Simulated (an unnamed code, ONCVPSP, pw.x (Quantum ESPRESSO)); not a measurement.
# pw.x on fcc La: one setting changed

Potential: optimised norm-conserving Vanderbilt (ONCV), ONCVPSP 4.0.1.1 (patched build), PBE; core [Kr] 4d10, reference 5s2 5p6 5d1 6s2; waves: 5s+6s: rc 2.70 bohr, ncon 5, nbas 10, qcut 5.8 1/bohr, 2 projectors; 5p: rc 2.25 bohr, ncon 5, nbas 9, qcut 6.4 1/bohr, 3 projectors, debl 0.4 Ha; 5d: rc 2.50 bohr, ncon 4, nbas 9, qcut 4.3 1/bohr, 2 projectors, debl 3.3 Ha; f scattering state at 0.02 Ha: rc 2.95 bohr, ncon 3, nbas 6, qcut 4.1 1/bohr, 2 projectors, debl 0.7 Ha; local part: polynomial inside 1.95 bohr (lpopt 5, dvloc0 3 Ha); core correction: polynomial model core, fcfact 0.65. In the p channel the program set the typed energies aside and used -0.823, 0.250, 0.650 Ha. In the f channel the program set the typed energies aside and used -0.160, 0.540 Ha.

The reference run (k-mesh 11³, cutoffs 50/200 Ry, Fermi–Dirac 0.01 Ry, mixing_beta 0.4, conv_thr 1e-9, no spin) gives -0.18 GPa at 36.990 Å³/atom, where all-electron LAPW gives 0.14 GPa. This run, with its own iteration cap, changes occupations to fixed, a wrong or extreme entry chosen on purpose.

```
&control
  calculation='scf', prefix='x', pseudo_dir='./', outdir='./tmp', tstress=.true., disk_io='none'
/
&system
  ibrav=0, nat=1, ntyp=1, ecutwfc=50, ecutrho=200, nbnd=13,
  occupations='fixed'
/
&electrons
  conv_thr=1e-09, mixing_beta=0.4, electron_maxstep=70
/
ATOMIC_SPECIES
La 1.0 La.UPF
CELL_PARAMETERS angstrom
  0.00000000 2.64454795 2.64454795
  2.64454795 0.00000000 2.64454795
  2.64454795 2.64454795 0.00000000
ATOMIC_POSITIONS crystal
La 0.0000 0.0000 0.0000
K_POINTS automatic
11 11 11 0 0 0
```

```bash
pw.x < La.scf.in > La.scf.out
```

Problem. How does the run end?

Solution. It stops with "electrons: charge is wrong: smearing is needed".

```
Message from routine setup:
     the system is metallic, specify occupations
     Message from routine setup:
     using ibrav=0 with symmetry is DISCOURAGED, use correct ibrav instead
     lattice parameter (alat)  =       7.0675  a.u.
     unit-cell volume          =     249.6209 (a.u.)^3
     number of electrons       =        11.00
     number of Kohn-Sham states=           13
     kinetic-energy cutoff     =      50.0000  Ry
     charge density cutoff     =     200.0000  Ry
     scf convergence threshold =      1.0E-09
     Exchange-correlation= PBE
     number of k points=    56
     iteration #  1     ecut=    50.00 Ry     beta= 0.40
     c_bands:  2 eigenvalues not converged
     c_bands:  2 eigenvalues not converged
     Error in routine electrons (1):
     charge is wrong: smearing is needed
```

The run took about 5.3 s on one core of a shared host (Neoverse-V1, 32 threads, 247 GiB, load 19).

Quantum ESPRESSO was version 7.5.
